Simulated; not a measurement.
RbAu: rattling a relaxed structure

The cell was relaxed from a distorted copy of a database structure.

Computed with DFT PBE, scalar-relativistic, plane waves, PAW. Cutoff 420 eV; k points 8×8×8 on the computed 2-atom cell (Γ-centred); Gaussian smearing, width 0.02 eV; no spin polarisation.

The cell below (2 atoms, space group Pm-3m (No. 221)) is relaxed within its symmetry.

```yaml
crystal:
  lattice:
    - [4.19232, 0.00000, 0.00000]
    - [0.00000, 4.19232, 0.00000]
    - [0.00000, 0.00000, 4.19232]
  atoms:
    - { symbol: Rb, position: [0.00000, 0.00000, 0.00000] }
    - { symbol: Au, position: [0.50000, 0.50000, 0.50000] }
```

For the test a repeat of it with 8 atoms (edges 4.19, 8.38, 8.38 Å) was strained at random (σ = 1.5 % a component), the atoms were moved at random (σ = 0.05 Å), and all was relaxed again on a coarse 4×2×2 mesh (in the run’s order of axes) with 0.10 eV smearing, with no symmetry imposed.

These runs have no spin–orbit coupling, which can matter for Au.

Problem. Does it come back?

Solution. It returns, within 1 meV/atom of the unmoved cell on that mesh and with the same symmetry when read at 0.1 Å (P-1 at 0.01 Å, so small strains and shifts remain). No instability shows in this cell; modes of other wave vectors, which need another repeat, aren't tested.

Wall times, where recorded: PBE single point (8 atoms), 16 s; PBE cell relaxation (2 runs, 2 to 8 atoms), 11 s to 2.2 min each. They ran on one thread of Arm Neoverse N1. Launch command: `dft run input.yaml --threads 1 --pin off --max-ram 2560MiB --backend cpu --events-out ev --progress --plain --runs-dir out`. This isn't a like-for-like benchmark. The hosts were shared with other jobs. The program was a development build.
